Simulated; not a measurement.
# Zn4O: start and end of a relaxation

The cell of Zn4O is invented: species swapped into a database cell of VF4 (C2/m, No. 12), with O on the V sites and Zn on the F sites. The dimensions are guesses.

start.xyz

```xyz
5
Lattice="2.9450 -3.9214 0.0000 2.9450 3.9214 0.0000 -0.0323 0.0000 3.1437" Properties=species:S:1:pos:R:3 pbc="T T T"
Zn    2.9450   -2.1075    0.0000
Zn    1.2532    0.0000    1.5861
Zn    4.6045    0.0000    1.5576
Zn    2.9450    2.1075    0.0000
O     0.0000    0.0000    0.0000
```

All numbers below come from DFT PBE, scalar-relativistic, plane waves, PAW. Cutoff 420 eV, Gaussian smearing, Γ-centred meshes. Cell and atoms relax first on a coarse mesh, the cell is then made exact in the group found at 0.06 to 0.08 Å, and last on a converged mesh; the steps can't lower the symmetry of their start. No spin polarisation.

end.xyz

```xyz
5
Lattice="3.4458 -3.5585 0.0000 3.4458 3.5585 0.0000 0.0000 0.0000 2.8826" Properties=species:S:1:pos:R:3 pbc="T T T"
Zn    3.4458   -1.3888    0.0000
Zn    1.6329    0.0000    1.4413
Zn    5.2586    0.0000    1.4413
Zn    3.4458    1.3888    0.0000
O     0.0000    0.0000    0.0000
```

The symmetry goes from C2/m (No. 12) to Cmmm (No. 65). The volume per atom shrinks by 2.6 %, from 14.5 to 14.1 Å³. The shortest distance goes from 1.81 Å (Zn–O) to 2.17 Å (Zn–O).

```json
{
 "Volume per atom": "14.14 Å³",
 "Density": "6.52 g/cm³",
 "Energy over the elements": "−0.29 eV/atom",
 "Gap on the 8×8×10 mesh of the 5-atom cell": "0 eV (a metal)"
}
```

Energies over the elements count from the elements' standard structures at the same level (O₂ as a molecule), with no fitted energy shifts.

The last run used Gaussian smearing of 0.10 eV. Symmetry constrained the relaxation, so the result can be a saddle point. Another cell of the same search, in P3m1, lies 134 meV/atom lower, so this cell isn't the stable form at this level.

Wall-clock times with 5 atoms in the input, where recorded: PBE single point (2 runs), 9.7 s each; PBE cell relaxation (3 runs), 21 s to 5.2 min each. They ran on one thread of Intel Xeon 6975P-C (Granite Rapids). Launch command: `dft run input.yaml --threads 1 --pin off --max-ram 2560MiB --backend cpu --events-out ev --progress --plain --runs-dir out`. Each time covers all that its run computed. The hosts were shared, and the program was a development build.
